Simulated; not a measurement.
An input:

```yaml
crystal:
  lattice:
    - [0.0, 3.220764644, 3.220764644]
    - [3.220764644, 0.0, 3.220764644]
    - [3.220764644, 3.220764644, 0.0]
  atoms:
    - { symbol: K, position: [0.0, 0.0, 0.0] }
hamiltonian:
  xc: blyp
  pseudopotentials:
    kind: paw
    paw:
      K: "pseudopotentials/K.paw"
basis:
  ecutwfc: 420
  fft_grid_basis: typed
kpoints:
  mp_grid: { grid: [9, 9, 9], shift: [0, 0, 0] }
magnetization:
  spin_polarized: false
scf:
  occupations: { method: fermi_dirac, width: 0.1 }
  lower_state_search: "off"
output:
  stress: true
```

and its output:

```
Engine: dft, aarch64-unknown-linux-gnu
Pseudopotentials: kind: paw
Pseudopotential: K, paw, valence charge 9, recommended cutoff 420 eV (normal) 
Functional definition: BLYP
  parameter beta = 0.0042
  parameter a = 0.04918
  parameter b = 0.132
  parameter c = 0.2533
  parameter d = 0.349
  exchange = b88_x(beta = beta)
  correlation = lyp_c(a = a, b = b, c = c, d = d)
Crystal: 1 atoms, lattice volume = 66.820 Å³
Basis set: ecut = 420 eV, 1291 PW (Γ), exchange–correlation on 64×64×64 points (8 copies of the dense FFT grid, shifted against one another)
Bands: 9, of which v1, the nominal top of the filled ones, is band 5 counted from 1 (4 counted from 0)
Symmetry: 48 space group operations
Space group: Fm-3m (ITA 225), of the structure as read, at distance tolerance 4.1e-5 Å
k-points: 35 of 729
Non-local potential: K, projectors of the file, l = 0: 3, l = 1: 2, l = 2: 2
PAW form: soft (Blöchl's): semilocal exchange-correlation on the pseudo side does not see the compensation charge
PAW frozen core: K, regenerated for the run's functional, and the local potential with it (the file was generated under x = pbe(κ = 0.804, μ = 0.2195149727645171), c = pbe(β = 0.06672455060314922))
PAW one-centre angular grid: K, 110 points (default); XC on 64 Gauss nodes
Initial density: superposition of atomic densities (neutral atoms: chi_scale 0, normalization atom), corrected by the library's trained network
Initial wavefunctions: pseudopotential atomic-orbital guess
Functional: x = b88, c = lyp
SCF iter   1: F=—  HF=-1543.473448 eV  |F-HF|=—  |Δ(HF+E_count)|=         —  Δρ=2.60e-3  dr2=1.99e-3  ethr=1.77e-3  ⟨swp⟩=5.0  Hψ=2293  notcnv=0
SCF iter   2: F=—  HF=-1543.473406 eV  |F-HF|=—  |Δ(HF+E_count)|=   4.13e-5  Δρ=1.46e-3  dr2=8.53e-4  ethr=2.21e-5  ⟨swp⟩=1.2  Hψ=602  notcnv=0
SCF iter   3: F=—  HF=-1543.473963 eV  |F-HF|=—  |Δ(HF+E_count)|=   5.56e-4  Δρ=3.75e-4  dr2=1.06e-4  ethr=9.48e-6  ⟨swp⟩=2.6  Hψ=493  notcnv=0
SCF iter   4: F=—  HF=-1543.474104 eV  |F-HF|=—  |Δ(HF+E_count)|=   1.41e-4  Δρ=3.09e-4  dr2=5.65e-5  ethr=1.18e-6  ⟨swp⟩=2.0  Hψ=491  notcnv=0
SCF iter   5: F=—  HF=-1543.474113 eV  |F-HF|=—  |Δ(HF+E_count)|=   9.18e-6  Δρ=1.20e-4  dr2=9.90e-6  ethr=6.28e-7  ⟨swp⟩=2.7  Hψ=482  notcnv=0
SCF iter   6: F=—  HF=-1543.474123 eV  |F-HF|=—  |Δ(HF+E_count)|=   9.87e-6  Δρ=4.21e-5  dr2=1.21e-6  ethr=1.10e-7  ⟨swp⟩=2.0  Hψ=490  notcnv=0
SCF iter   7: F=—  HF=-1543.474125 eV  |F-HF|=—  |Δ(HF+E_count)|=   2.18e-6  Δρ=2.06e-5  dr2=2.96e-7  ethr=1.35e-8  ⟨swp⟩=2.9  Hψ=455  notcnv=0
SCF iter   8: F=-1543.474126 eV  HF=-1543.474126 eV  |F-HF|=1.45e-8  |Δ(HF+E_count)|=   2.68e-7  Δρ=2.98e-6  dr2=6.11e-9  ethr=1.11e-9  ⟨swp⟩=4.5  Hψ=936  notcnv=0
SCF 1 converged in 8 iterations: F = -1543.474126 eV  dr2 = 6.11e-9
SCF converged after 8 iterations
Free energy (F): -1543.474126 eV
Harris-Foulkes:  -1543.474126 eV  (|F-HF|=1.45e-8)
Internal energy: -1543.449546 eV  (E = F + TS)
E sigma→0 (E₀):  -1543.461836 eV
Entropy (-TS):   -0.024580 eV (-24.580 meV/atom)
Fermi energy:    2.629820 eV
--- Per-component energies (eV) ---
  E_band       = -136.616165
  E_kinetic    = 252.323312
  E_local      = -733.372403  (includes V_loc(G=0)·N_el)
  E_nonlocal   = 13.735967
  E_hartree    = 260.495000
  E_xc         = -132.338358
  E_vxc        = -160.908882  (∫ρ·V_xc dr)
  E_paw        = -789.219590  (= ΣΔE_a)
  E_vpaw       = -29.386140  (= ΣTr[D̂ρ^β])
  E_aug_tail   = -0.000003  (compensation charges beyond the density's cutoff)
  E_ewald      = -415.091760
  E_core_change = 0.018291  (= ΣΔE_core)
  E_smearing   = -0.024580  (= −TS)
  E_closure    = 0.000000  (closes the sum)
  Σ components = -1543.474126   (vs F -1543.474126, Δ=0.00e0)
--- Stress (GPa, compression-positive) ---
        0.522724      -0.000000      -0.000000
       -0.000000       0.522724       0.000000
        0.000000      -0.000000       0.522724
  P = ⅓ Tr σ = 0.5227 GPa (5.227 kbar)
```

Timing: the BLYP equation of state behind this took 0.79 s (wall time) on 2 threads (processor not recorded). The program was a development build.
